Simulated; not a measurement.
How far is this Ga4AsP3 from the hull?

Level of theory: DFT PBE, scalar-relativistic, plane waves, PAW. Settings: cutoff 420 eV, Γ-centred meshes spaced at most about 0.3 Å⁻¹ (2π included), Gaussian smearing. No spin polarisation.

The zero of energy is the elements' standard structures at the same level; no fitted shifts are applied. The references include black phosphorus.

These are static total energies at zero pressure. The reference forms of As and P are held partly by dispersion forces, which this level lacks.

The competitors are the elements and 5 reference phases of this chemical system (from databases or known types: AsP, Ga2AsP, Ga3As, GaAs, GaP), relaxed at the same level; other known phases may be missing.

The candidate was reached from: P and As ordered on zinc blende sites.

```cif
data_structure
_symmetry_space_group_name_H-M 'P-4m2'
_symmetry_Int_Tables_number 115
_cell_length_a 3.9347
_cell_length_b 3.9347
_cell_length_c 11.1296
_cell_angle_alpha 90.000
_cell_angle_beta 90.000
_cell_angle_gamma 90.000
_cell_volume 172.30
loop_
_atom_site_label
_atom_site_type_symbol
_atom_site_symmetry_multiplicity
_atom_site_Wyckoff_symbol
_atom_site_fract_x
_atom_site_fract_y
_atom_site_fract_z
_atom_site_occupancy
Ga1 Ga 2 g 0.50000 0.00000 0.86796 1
Ga2 Ga 2 g 0.00000 0.50000 0.62257 1
P1 P 1 d 0.00000 0.00000 0.50000 1
P2 P 2 f 0.50000 0.50000 0.25466 1
As1 As 1 a 0.00000 0.00000 0.00000 1
```

Problem. Is it stable, and against what?

Solution. Too close to call. Its formation energy is -0.406 eV/atom. The lowest competing mixture at this composition is this:

| phase | space group | source | share of atoms | ΔE_f (eV/atom) |
| --- | --- | --- | --- | --- |
| GaAs | F-43m (No. 216) | COD | 0.2500 | -0.352 |
| GaP | F-43m (No. 216) | Materials Project | 0.7500 | -0.432 |

The mixture lies at -0.412 eV/atom, and the candidate lies level with it within the noise. The candidate matches no cell in the subsets of the Crystallography Open Database and the Materials Project at hand.
